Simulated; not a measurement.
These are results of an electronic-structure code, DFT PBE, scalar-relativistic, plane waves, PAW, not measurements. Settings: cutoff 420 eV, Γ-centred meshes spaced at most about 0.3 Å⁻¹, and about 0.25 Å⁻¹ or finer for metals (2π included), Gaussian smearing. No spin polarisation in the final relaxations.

All energies are static (0 K, no zero-point motion).

Two relaxed structures of BPdRu3:

1.

```yaml
crystal:
  lattice:
    - [4.05405, 0.00000, 0.00000]
    - [0.00000, 4.05405, 0.00000]
    - [0.00000, 0.00000, 4.05405]
  atoms:
    - { symbol: B, position: [0.00000, 0.00000, 0.00000] }
    - { symbol: Ru, position: [0.50000, 0.00000, 0.00000] }
    - { symbol: Ru, position: [0.00000, 0.50000, 0.00000] }
    - { symbol: Ru, position: [0.00000, 0.00000, 0.50000] }
    - { symbol: Pd, position: [0.50000, 0.50000, 0.50000] }
```

2.

```yaml
crystal:
  lattice:
    - [4.82390, 0.00000, 0.00000]
    - [-2.41195, 4.17762, 0.00000]
    - [0.00000, 0.00000, 4.01712]
  atoms:
    - { symbol: B, position: [0.00000, 0.00000, 0.00000] }
    - { symbol: Ru, position: [0.50000, 0.00000, 0.00000] }
    - { symbol: Ru, position: [0.00000, 0.50000, 0.00000] }
    - { symbol: Ru, position: [0.50000, 0.50000, 0.00000] }
    - { symbol: Pd, position: [0.00000, 0.00000, 0.50000] }
```

**Question.** Which is lower in energy, and by how much?

**Answer.** Cell 1 is lower, by 0.66 eV/atom. Cell 1 has the antiperovskite type, space group Pm-3m (No. 221), 13.3 Å³/atom and no gap on its mesh; cell 2 has space group P6/mmm (No. 191), 16.2 Å³/atom and no gap. Counting Pd or Ru atoms around B (for each partner element, those within 1.25 times its shortest distance or 1.15 times the sum of covalent radii, where it is the nearest in units of that sum or under 1.3; a plus sign parts groups by distance over the sum of covalent radii), cell 1 has B 6 and cell 2 has B 2+6. The denser one is the lower, and pressure would at first widen the difference. Even the lower one lies +0.26 eV/atom against the reference forms of the elements (uncorrected), so neither is stable at this level. Both come from invented guesses.

Cells relaxed within their symmetry can be saddle points.

Timing: of two of the runs behind this (PBE cell relaxation; inputs of 5 atoms), the shorter took 32 s of wall time and the longer 97 s, on one thread of Intel Xeon at 2.7 GHz. Launch command: `dft run input.yaml --threads 1 --pin off --max-ram 2560MiB --backend cpu --events-out ev --progress --plain --runs-dir out`. The hosts were shared, and the program was a development build.
